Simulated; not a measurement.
TaF5 (F-43m)

Method: DFT PBE, scalar-relativistic, plane waves, PAW.

Cutoff 420 eV; k points 10×10×10 on the computed 6-atom cell (Γ-centred); Gaussian smearing, width 0.01 eV; no spin polarisation.

The structure is relaxed at this level of theory with its symmetry kept, and needn't be the ground state of this composition.

```cif
data_structure
_symmetry_space_group_name_H-M 'F-43m'
_symmetry_Int_Tables_number 216
_cell_length_a 5.9951
_cell_length_b 5.9951
_cell_length_c 5.9951
_cell_angle_alpha 90.000
_cell_angle_beta 90.000
_cell_angle_gamma 90.000
_cell_volume 215.48
loop_
_atom_site_label
_atom_site_type_symbol
_atom_site_symmetry_multiplicity
_atom_site_Wyckoff_symbol
_atom_site_fract_x
_atom_site_fract_y
_atom_site_fract_z
_atom_site_occupancy
Ta1 Ta 4 a 0.00000 0.00000 0.00000 1
F1 F 4 c 0.25000 0.25000 0.25000 1
F2 F 16 e 0.12505 0.37495 0.87495 1
```

```json
{
 "Space group": "F-43m (No. 216)",
 "Volume per atom": "8.98 Å³",
 "Formation energy from the elements' standard states (uncorrected)": "-1.171 eV/atom",
 "Kohn–Sham band gap": "0.05 eV",
 "Orbital (Löwdin) character of the top 1 eV of the valence band": "F 2p 95 %",
 "Orbital (Löwdin) character of the lowest 1 eV of the conduction band": "Ta 5d 76 %, F 2p 18 %",
 "Bader charge by site (e)": "Ta (1 in the cell) 2.95, F (1 in the cell) -0.65, F (4 in the cell) -0.58"
}
```

Spin-orbit coupling is left out, which matters for the bands of heavy elements.

Another cell of TaF5 relaxed alike, in P-62m, lies 1.09 eV/atom lower, so this cell isn't the stable form at this level.

The cell was found from a structure generator's guess, not taken from experiment. Kohn–Sham gaps at this level usually fall short of measured ones. Löwdin shares on free-atom orbitals overweight diffuse shells in the empty bands.

Wall-clock times with 6 atoms in the input, where recorded: PBE cell relaxation (2 runs), 40 to 61 s each; PBE single point, 1.8 min. They ran on one thread of Intel Xeon at 2.5 GHz (Skylake/Cascade Lake). Launch command: `dft run input.yaml --threads 1 --pin off --max-ram 2560MiB --backend cpu --events-out ev --progress --plain --runs-dir out`. Each time covers all that its run computed. The hosts were shared, and the program was a development build.
